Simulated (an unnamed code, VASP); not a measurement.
# Ga31P32 (V_Ga): VASP beside the unnamed code

Wanted: the spread between two codes on one cell, functional and k mesh. The cell is taken from a series of runs on this material, whose earlier steps may have relaxed, scaled, displaced or heated it; both programs get it as it stands.

Main program and level: unnamed code; plane waves, with VASP 6.6.1 beside it; PBE.

## (1) Starting point

The cell holds 63 atoms: 31 Ga and 32 P. Its edges and angles: a = 11.012 Å, b = 11.012 Å, c = 11.012 Å, α = 90.0°, β = 90.0°, γ = 90.0°. It derives from GaP (GaP (F-43m)). Nearest the centre at fractional (0.500, 0.500, 0.500): P35 at 2.20 Å, P53 at 2.26 Å, P56 at 2.34 Å, P46 at 2.35 Å, Ga18 at 3.81 Å, Ga8 at 3.81 Å, Ga22 at 3.82 Å, Ga24 at 3.82 Å. The cell carries charge −1.

Structure file:

```
Ga P
1.0
    11.01197    0.00000    0.00000
     0.00000    0.00000  -11.01197
     0.00000   11.01197    0.00000
Ga P
31 32
Direct
  0.00012 0.99999 0.00007
  0.99989 0.24990 0.25033
  0.25042 0.00009 0.25024
  0.25058 0.24992 0.99984
  0.00036 0.00067 0.49990
  0.00053 0.25036 0.74948
  0.25174 0.00103 0.74862
  0.25492 0.25542 0.49369
  0.00037 0.49918 0.00038
  0.00034 0.74951 0.25087
  0.25354 0.49300 0.25369
  0.25117 0.74936 0.00037
  0.00034 0.50053 0.50026
  0.00039 0.74972 0.74959
  0.25254 0.50091 0.74749
  0.25248 0.74693 0.50092
  0.50000 0.00065 0.00036
  0.49394 0.25576 0.25540
  0.74858 0.00105 0.25158
  0.74928 0.25047 0.00059
  0.50028 0.00085 0.50027
  0.50390 0.25497 0.74544
  0.74973 0.00032 0.74976
  0.74591 0.25479 0.50397
  0.50027 0.50053 0.00035
  0.50122 0.74650 0.25294
  0.74752 0.50124 0.25284
  0.74951 0.74965 0.00029
  0.49922 0.74740 0.74805
  0.74811 0.49534 0.74784
  0.74843 0.74752 0.49870
  0.12552 0.12538 0.37505
  0.12475 0.37449 0.12462
  0.37529 0.12560 0.12563
  0.38341 0.38649 0.38401
  0.12554 0.12486 0.87465
  0.12616 0.37469 0.62416
  0.37563 0.12757 0.62390
  0.37576 0.37499 0.87447
  0.12603 0.62419 0.37428
  0.12525 0.87495 0.12507
  0.37446 0.62406 0.12624
  0.37533 0.87468 0.37522
  0.12552 0.62534 0.87512
  0.12586 0.87532 0.62500
  0.37740 0.62356 0.62359
  0.37552 0.87550 0.87497
  0.62400 0.12758 0.37568
  0.62414 0.37491 0.12639
  0.87457 0.12489 0.12537
  0.87466 0.37495 0.37561
  0.62496 0.12585 0.87465
  0.62033 0.38403 0.61990
  0.87477 0.12570 0.62507
  0.87592 0.37477 0.87600
  0.62352 0.62309 0.37837
  0.62493 0.87514 0.12591
  0.87506 0.62535 0.12544
  0.87510 0.87573 0.37532
  0.62597 0.62474 0.87473
  0.62533 0.87479 0.62512
  0.87494 0.62491 0.62592
  0.87514 0.87519 0.87517
```

## (2) the unnamed code: single point, PBE

The unnamed code runs on its default PAW (the set named soft_2) files.

A single point takes one fixed geometry, so differences don't come from the geometry; what else differs is listed under the comparison.

The input, input.yaml:

```yaml
crystal:
  checkpoint: "../qm1_M2.relax_smeared.run"
  host: checkpoint
total_charge: -1
basis:
  ecutwfc: 420
  xc_grid: 2
hamiltonian:
  xc: pbe
kpoints:
  mp_grid: { grid: [2, 2, 2], shift: [0.5, 0.5, 0.5] }
magnetization:
  spin_polarized: true
  initial_magnetization: 2
  spin_locking: { lock_magnetization: hard }
scf:
  occupations: { method: fermi_dirac, width: 0.01 }
  max_iter: 60
output:
  forces: true
  eigenvalues: true
  charged_corrections:
    epsilon: 10.63
    static_epsilon: 12.86
    defect_position: [0.5, 0.5, 0.5]
  eigenstates: { localisation: true }
  populations: true
  efg: {}
  band_densities: [{ bands: [v1, v1] }, { bands: [c1, c1] }]
  write_density: true
  write_potential: true
  volumetric_format: npy
checkpoint:
  read: "../qm1_M2.relax_smeared.run"
  write: "../qm1_M2.point.run"
  compress: false
  write_wavefunctions: false
  write_every: 100000
```

Launch:

```bash
dft run input.yaml --threads 8 --pin off --max-ram 14131MiB --backend cpu --events-out ev --progress --plain --runs-dir out
```

Numbers of over 12 decimals in the logs are rounded to 6 here.

Log:

```text
crystal.checkpoint: the structure is that of <dir>, a `relax` run, at its step 9: its result, under pbe at a charge of -1 e; 63 atoms read, 0 with a starting moment; crystal.structure_sha256 for this input is
Engine: dft, aarch64-unknown-linux-gnu
Pseudopotentials: kind: paw
Pseudopotential: Ga, paw, valence charge 13, recommended cutoff 420 eV (normal), Ga.paw
Pseudopotential: P, paw, valence charge 5, recommended cutoff 420 eV (normal), P.paw
Functional definition: PBE
  parameter kappa = 0.804
  parameter beta = 0.066725
  exchange = pbe_x(kappa = kappa, mu = beta*pi^2/3)
  correlation = pbe_c(beta = beta)
Crystal: 63 atoms, lattice volume = 1335.349 Å³
Basis set: ecut = 420 eV, 26001 PW (Γ), exchange–correlation on 150×150×150 points (8 copies of the dense FFT grid, shifted against one another)
Bands: 346, of which v1, the nominal top of the filled ones, is band 282 counted from 1 (281 counted from 0)
Symmetry: 1 space group operations
Space group: P1 (ITA 1), of the structure as read, at distance tolerance 1.1e-4 Å
Magnetic group: BNS 1.1 (UNI 1), of the structure as read, at distance tolerance 1.1e-4 Å
k-points: 4 of 8 (time reversal used)
Non-local potential: Ga, projectors of the file, l = 0: 2, l = 1: 2, l = 2: 3, l = 3: 1
Non-local potential: P, projectors of the file, l = 0: 2, l = 1: 2, l = 2: 2
PAW form: soft (Blöchl's): semilocal exchange-correlation on the pseudo side does not see the compensation charge
PAW one-centre angular grid: Ga, 590 points (default); XC on 64 Gauss nodes
PAW one-centre angular grid: P, 110 points (default); XC on 64 Gauss nodes
Initial density: read from a saved state, or passed on in memory by an earlier SCF of this step, an earlier step, the calling program or the single point that the run made first
Stability of the state it starts from, as read at its close in the collinear treatment: not read negative (Ritz values of 1 − χ₀K, real part plus size of imaginary part, from 0.77 to 0.92, by its mixing steps under no symmetry); read among states of the locked total moment alone; its run was given moments
Starting moments: Σ|m| = 2 μB on 63 of 63 sites; this step starts from the density that it was given
Initial wavefunctions: pseudopotential atomic-orbital guess — the wavefunctions supplied were not used: wavefunction packing (Γ-real/complex/spinor) differs
Functional: x = pbe(κ = 0.804, μ = 0.219515), c = pbe(β = 0.066725)
iter 1 solved again at ethr=6.48e-5 eV; its pass at ethr=3.10e-3 eV (dr2=3.65e-1 eV) is discarded
SCF iter   1: F=—  HF=-141472.042449 eV  |F-HF|=—  |Δ(HF+E_count)|=         —  Δρ=2.41e-3 (↑1.28e-3 ↓2.41e-3)  dr2=3.60e-1  dr2_m=1.29e-2  M=2.000 μB ∫|m|=2.130 μB  β_m=0.30  ethr=6.48e-5  ⟨swp⟩=3.4  Hψ=16124  notcnv=0
preconditioner: auto → Resta (q_TF=auto, 2.363 Å⁻¹)  ε∞=4.1  [insulator: Δε(μ)=0.372 eV  Ē_g=13.693 eV  σ=0.010 eV  W_gap=1.00  n_scr=304 (ndim 8)  ℏωp=24.1 eV  f_vac=0.013  D(μ)=0.00/eV (n_scr^D=0)  ε∞_Penn≈4.1]
spin=Collinear: Resta preconditioning applied to the charge; magnetization (m = ρ↑ − ρ↓) channel mixes plain (no charge-response kernel on spin).
SCF iter   2: F=—  HF=-141471.999322 eV  |F-HF|=—  |Δ(HF+E_count)|=   4.31e-2  Δρ=1.53e-3 (↑8.93e-4 ↓1.53e-3)  dr2=1.07e-1  dr2_m=5.82e-3  M=2.000 μB ∫|m|=2.120 μB  β_m=0.49  ethr=6.38e-5  ⟨swp⟩=2.9  Hψ=3472  notcnv=0
SCF iter   3: F=—  HF=-141471.986709 eV  |F-HF|=—  |Δ(HF+E_count)|=   1.26e-2  Δρ=4.79e-4 (↑3.37e-4 ↓4.79e-4)  dr2=8.55e-3  dr2_m=7.82e-4  M=2.000 μB ∫|m|=2.109 μB  β_m=0.64  ethr=1.89e-5  ⟨swp⟩=4.0  Hψ=4687  notcnv=0
SCF iter   4: F=—  HF=-141471.988650 eV  |F-HF|=—  |Δ(HF+E_count)|=   1.94e-3  Δρ=1.18e-4 (↑1.08e-4 ↓1.18e-4)  dr2=9.22e-4  dr2_m=4.49e-5  M=2.000 μB ∫|m|=2.105 μB  β_m=0.73  ethr=1.52e-6  ⟨swp⟩=2.5  Hψ=4488  notcnv=0  defer=53
SCF iter   5: F=—  HF=-141471.989171 eV  |F-HF|=—  |Δ(HF+E_count)|=   5.21e-4  Δρ=5.22e-5 (↑5.05e-5 ↓5.22e-5)  dr2=1.65e-4  dr2_m=1.14e-6  M=2.000 μB ∫|m|=2.105 μB  β_m=0.68  ethr=1.63e-7  ⟨swp⟩=2.5  Hψ=5144  notcnv=0  defer=53
SCF iter   6: F=—  HF=-141471.989228 eV  |F-HF|=—  |Δ(HF+E_count)|=   5.67e-5  Δρ=2.03e-5 (↑1.67e-5 ↓2.03e-5)  dr2=1.65e-5  dr2_m=4.65e-7  M=2.000 μB ∫|m|=2.104 μB  β_m=0.78  ethr=2.93e-8  ⟨swp⟩=2.4  Hψ=4905  notcnv=0  defer=53
SCF iter   7: F=—  HF=-141471.988320 eV  |F-HF|=—  |Δ(HF+E_count)|=   9.08e-4  Δρ=7.33e-6 (↑6.81e-6 ↓7.33e-6)  dr2=2.49e-6  dr2_m=6.82e-8  M=2.000 μB ∫|m|=2.104 μB  β_m=0.72  ethr=2.93e-9  ⟨swp⟩=2.2  Hψ=4979  notcnv=0  defer=53
SCF iter   8: F=—  HF=-141471.988322 eV  |F-HF|=—  |Δ(HF+E_count)|=   1.63e-6  Δρ=2.14e-6 (↑2.13e-6 ↓2.14e-6)  dr2=2.37e-7  dr2_m=2.16e-8  M=2.000 μB ∫|m|=2.104 μB  β_m=0.78  ethr=4.42e-10  ⟨swp⟩=2.4  Hψ=5041  notcnv=0  defer=53
[...]
k-point 3 ↓: bands = [... 278 lower, 6.1423, 6.1616, 6.3612, 6.6433, 6.7712, 8.2484, 8.4587, 8.4719, ... 60 higher]
--- Löwdin populations: 63 sites ---
  site symbol       q [e]    m [muB]
     0     Ga     12.9575    -0.0009
     1     Ga     12.9569    -0.0019
     2     Ga     12.9574    -0.0021
     3     Ga     12.9569    -0.0019
     4      P      5.0120     0.0434
     5      P      5.0103     0.0430
     6      P      5.0125     0.0435
     7      P      5.0513     0.2536
     8     Ga     12.9642     0.0052
     9     Ga     12.9563    -0.0020
    10     Ga     12.9554    -0.0020
    11     Ga     12.9627     0.0015
    12      P      5.0129     0.0239
    13      P      5.0189     0.0057
    14      P      5.0193     0.0060
    15      P      5.0185     0.0054
    16     Ga     12.9642     0.0051
    17     Ga     12.9561    -0.0021
    18     Ga     12.9632     0.0015
    19     Ga     12.9560    -0.0021
    20      P      5.0183     0.0062
    21      P      5.0131     0.0243
    22      P      5.0184     0.0062
    23      P      5.0174     0.0056
[...]
55      P      5.0117     0.0483
    56     Ga     12.9635    -0.0016
    57     Ga     12.9638     0.0002
    58     Ga     12.9637    -0.0015
    59      P      5.0174     0.0062
    60      P      5.0170     0.0059
    61      P      5.0174     0.0063
    62      P      5.0132     0.0247
  spilling = 0.002900 (of n_electrons = 564.000000)
--- Band densities, each state counted as filled ---
  window                                       electrons  max residual (eV)  cut levels
  bands: [v1, v1]                    1.000000 + 1.000000             3.7e-4           0
  bands: [c1, c1]                    1.000000 + 1.000000             3.0e-4           0
```

The job ended after 6.8 min (8 threads of Arm Neoverse N1, shared host; peak memory 10 GiB).

Reading the cycles: dr2 is the Hartree energy of the density residual (eV), the measure of convergence; HF is the Harris–Foulkes estimate of the energy, which meets the free energy F at convergence.

## (3) VASP: single point, PBE

The same cell, functional, mesh and smearing now go to VASP, with its own data sets.

Lines of VASP's logs that name or quote its potential files are left out.

The input, INCAR:

```
SYSTEM = Ga31P32
PREC = Accurate
ENCUT = 400
EDIFF = 1E-06
NELM = 200
ISMEAR = -1
SIGMA = 0.01
LREAL = Auto
ALGO = Normal
GGA = PE
NELECT = 564
NBANDS = 328
ISPIN = 2
MAGMOM = 0 0 0 0 0 0 0 0 0 0 0 0 0 0 0 0 0 0 0 0 0 0 0 0 0 0 0 0 0 0 0 0.02 0.02 0.02 0.13 0.01 0 0 0 0 0.01 0 0 0.03 0.03 0.18 0.03 0 0 0.01 0 0.03 0.15 0.03 0.03 0.17 0.03 0.03 0.03 0 0 0 0.01
LORBIT = 11
LWAVE = .FALSE.
LCHARG = .FALSE.
ISIF = 2
ISYM = 0
NUPDOWN = 2
LASPH = .TRUE.
GGA_COMPAT = .FALSE.
KPAR = 4
```

The input, POSCAR:

```
Ga31P32
1.0
   11.0119680541      0.0000000000      0.0000000000
    0.0000000000      0.0000000000    -11.0119680541
    0.0000000000     11.0119680541      0.0000000000
Ga P
31 32
Direct
    0.0001223590      0.9999938185      0.0000735042
    0.9998898074      0.2499026409      0.2503332087
    0.2504199173      0.0000899641      0.2502449000
    0.2505846914      0.2499208943      0.9998408658
    0.0003639119      0.0006690012      0.4998999979
    0.0005320745      0.2503611215      0.7494763938
    0.2517444852      0.0010345497      0.7486211168
    0.2549204951      0.2554207445      0.4936852756
    0.0003705174      0.4991754648      0.0003822600
    0.0003421720      0.7495123233      0.2508679764
    0.2535449630      0.4929952041      0.2536863902
    0.2511680023      0.7493554265      0.0003714586
    0.0003429296      0.5005320862      0.5002630134
    0.0003871932      0.7497178030      0.7495892282
    0.2525379831      0.5009135669      0.7474901354
    0.2524754737      0.7469272276      0.5009213655
    0.4999993480      0.0006511123      0.0003575112
    0.4939364461      0.2557584311      0.2554027171
    0.7485830018      0.0010462356      0.2515805178
    0.7492767611      0.2504679140      0.0005893156
    0.5002766658      0.0008453305      0.5002679002
    0.5039049692      0.2549724100      0.7454438635
    0.7497279349      0.0003224379      0.7497631571
    0.7459124386      0.2547923601      0.5039650362
    0.5002726548      0.5005258737      0.0003478496
    0.5012175219      0.7465024450      0.2529404278
    0.7475242279      0.5012379423      0.2528443420
    0.7495088223      0.7496516918      0.0002934203
    0.4992222605      0.7473963877      0.7480461715
    0.7481113071      0.4953438156      0.7478370233
    0.7484251746      0.7475199094      0.4986957341
    0.1255184063      0.1253770353      0.3750489211
    0.1247533969      0.3744891178      0.1246183817
    0.3752941109      0.1256000312      0.1256290196
    0.3834140084      0.3864895491      0.3840113766
    0.1255356481      0.1248556113      0.8746478114
    0.1261580352      0.3746938733      0.6241578004
    0.3756315175      0.1275668072      0.6239015061
    0.3757597194      0.3749936035      0.8744719632
    0.1260303130      0.6241878842      0.3742823463
    0.1252541819      0.8749499220      0.1250698967
    0.3744607475      0.6240614020      0.1262358702
    0.3753317562      0.8746782837      0.3752217544
    0.1255234832      0.6253394589      0.8751246254
    0.1258558814      0.8753227219      0.6250040745
    0.3774001733      0.6235592376      0.6235866653
    0.3755228710      0.8754986726      0.8749657232
    0.6239964334      0.1275785794      0.3756820963
    0.6241378045      0.3749087635      0.1263866899
    0.8745703667      0.1248868353      0.1253724987
    0.8746618409      0.3749454922      0.3756118143
    0.6249631283      0.1258488290      0.8746499155
    0.6203334719      0.3840313514      0.6199005445
    0.8747749551      0.1256999583      0.6250714195
    0.8759168278      0.3747712525      0.8759965870
    0.6235192590      0.6230931456      0.3783748742
    0.6249343358      0.8751352826      0.1259108777
    0.8750572523      0.6253538293      0.1254443953
    0.8751043251      0.8757346154      0.3753193605
    0.6259654274      0.6247361874      0.8747250449
    0.6253273406      0.8747880041      0.6251236899
    0.8749352657      0.6249082870      0.6259223186
    0.8751406892      0.8751924724      0.8751739211
```

The input, KPOINTS:

```
Points of the shifted mesh
8
Reciprocal
 0.2500000000  0.2500000000  0.2500000000 1
 0.2500000000  0.2500000000  0.7500000000 1
 0.2500000000  0.7500000000  0.2500000000 1
 0.2500000000  0.7500000000  0.7500000000 1
 0.7500000000  0.2500000000  0.2500000000 1
 0.7500000000  0.2500000000  0.7500000000 1
 0.7500000000  0.7500000000  0.2500000000 1
 0.7500000000  0.7500000000  0.7500000000 1
```

Potentials, in the order of the species: Ga_d and P (PBE family, release 64).

Launch:

```bash
mpirun -np 8 vasp_std
```

Log:

```text
[banner, memory and clock lines left out]
running    8 mpi-ranks, on    1 nodes
[...]
|                                                                             |
|           W    W    AA    RRRRR   N    N  II  N    N   GGGG   !!!           |
|           W    W   A  A   R    R  NN   N  II  NN   N  G    G  !!!           |
|           W    W  A    A  R    R  N N  N  II  N N  N  G       !!!           |
|           W WW W  AAAAAA  RRRRR   N  N N  II  N  N N  G  GGG   !            |
|           WW  WW  A    A  R   R   N   NN  II  N   NN  G    G                |
|           W    W  A    A  R    R  N    N  II  N    N   GGGG   !!!           |
|                                                                             |
|     For optimal performance we recommend to set                             |
|       NCORE = 2 up to number-of-cores-per-socket                            |
|     NCORE specifies how many cores store one orbital (NPAR=cpu/NCORE).      |
|     This setting can greatly improve the performance of VASP for DFT.       |
[...]
DAV:   5    -0.288226830686E+03   -0.94824E+01   -0.94105E+01 15536   0.183E+01BRMIX: very serious problems
 the old and the new charge density differ
 old charge density:   563.00000 new  564.00003
BRMIX: very serious problems
 the old and the new charge density differ
 old charge density:   563.00000 new  564.00003
BRMIX: very serious problems
 the old and the new charge density differ
 old charge density:   563.00000 new  564.00003
BRMIX: very serious problems
 the old and the new charge density differ
 old charge density:   563.00000 new  564.00003
    0.235E+01
DAV:   6    -0.281198610243E+03    0.70282E+01   -0.18023E+01 15216   0.159E+01    0.142E+01
DAV:   7    -0.280600117858E+03    0.59849E+00   -0.88430E+00 12000   0.616E+00    0.467E+00
DAV:   8    -0.280567984464E+03    0.32133E-01   -0.13812E+00 12000   0.932E+00    0.159E+00
DAV:   9    -0.280610195737E+03   -0.42211E-01   -0.47878E-01 12760   0.263E+00    0.668E-01
[...]
DAV:  16    -0.280613999214E+03   -0.26731E-04   -0.23055E-04 15536   0.578E-02    0.721E-03
DAV:  17    -0.280614002477E+03   -0.32630E-05   -0.26753E-05 12720   0.153E-02    0.375E-03
DAV:  18    -0.280614002386E+03    0.91764E-07   -0.16504E-06  6696   0.132E-02
   1 F= -.28061400E+03 E0= -.28061400E+03  d E =-.855094E-07  mag=     2.0000
```

From OUTCAR (step 3):

```text
  FREE ENERGIE OF THE ION-ELECTRON SYSTEM (eV)
  ---------------------------------------------------
  free  energy   TOTEN  =      -280.6140023855 eV

  energy  without entropy=     -280.6140023000  energy(sigma->0) =     -280.61400234

 magnetization (x)
# of ion       s       p       d       tot
------------------------------------------
    1       -0.001   0.000   0.001   0.001
    2       -0.001   0.000   0.001   0.000
    3       -0.001  -0.000   0.001   0.000
    4       -0.001   0.000   0.001   0.000
    5       -0.001   0.007   0.003   0.008
    6       -0.001  -0.000   0.001   0.000
    7       -0.001  -0.000   0.001   0.000
    8       -0.001   0.005   0.003   0.008
    9       -0.001   0.007   0.003   0.008
   10       -0.001  -0.000   0.001   0.000
   11       -0.001   0.006   0.003   0.008
   12       -0.001  -0.000   0.001   0.000
   13       -0.000  -0.000   0.000   0.000
[...]
--------------------------------------------------
tot          0.037   0.966   0.070   1.073

[... 1 further part left out ...]
```

The run ends at a pressure of 0.42 GPa, with forces up to 0.29 eV/Å.

## (4) Comparison

Known differences besides the potentials themselves: VASP starts from the moments at which the unnamed code ended; the cutoff is 420 eV in the unnamed code and 400 eV in VASP (PREC = Accurate, projectors in real space); site moments are counted in spheres of each program's own size. Total energies have different zeros and are not compared.

The two programs side by side:

```csv
quantity,unnamed code,VASP,difference
"total moment, fixed by the input (μB)",2.00,2.00,0.00
moment on P46 (μB),0.18,0.17,+0.01
moment on P56 (μB),0.17,0.16,+0.01
moment on P53 (μB),0.15,0.14,+0.01
moment on P35 (μB),0.13,0.12,+0.01
```

Forces on 7 of the 63 atoms, those with the largest forces and the largest differences (eV/Å; atoms numbered as in POSCAR):

```csv
atom,"unnamed code x, y, z","VASP x, y, z"
Ga8,"-0.033, 0.174, 0.036","-0.029, 0.169, 0.032"
Ga9,"0.001, 0.000, -0.217","-0.001, -0.002, -0.220"
Ga11,"-0.041, -0.046, -0.291","-0.037, -0.041, -0.285"
Ga30,"0.039, 0.046, -0.220","0.036, 0.043, -0.213"
P46,"0.078, -0.133, 0.170","0.079, -0.133, 0.170"
P53,"-0.153, -0.141, 0.083","-0.152, -0.140, 0.082"
P56,"-0.143, 0.049, 0.170","-0.143, 0.051, 0.169"
```

The forces differ by 2.0 meV/Å r.m.s., which is 3.7 % of the r.m.s. force of 0.054 eV/Å (both taken over all components). The cell carries a charge of -1 e against a uniform background, so its pressure also hangs on how the neutralising background is counted, and in a defect's cell a gap may be the spacing between its levels.

## (5) What came out

```
r.m.s. force difference (single point, PBE) : 2.0 meV/Å
```

In words: The r.m.s. force difference is 2.0 meV/Å (single point, PBE), within the 12 meV/Å picked in this series as the mark of a large difference. Such differences can come from data sets, numerical settings and the points named under the comparisons, not from the functional's error against experiment.

[Lines on the potential files, build, host, timing and source positions are cut from VASP's logs without a mark.]

[Logs are printed without paths, hosts, clocks, repeated set-up lines and the standing remarks that a program may print on its own settings, such as how far it seeks lower states.]

[Hosts, paths, dates, database ids (printed as entryN), source tags and the programs' standing remarks are cut or masked in the printed files.]

[VASP runs that did not converge can be left out without a line of their own.]
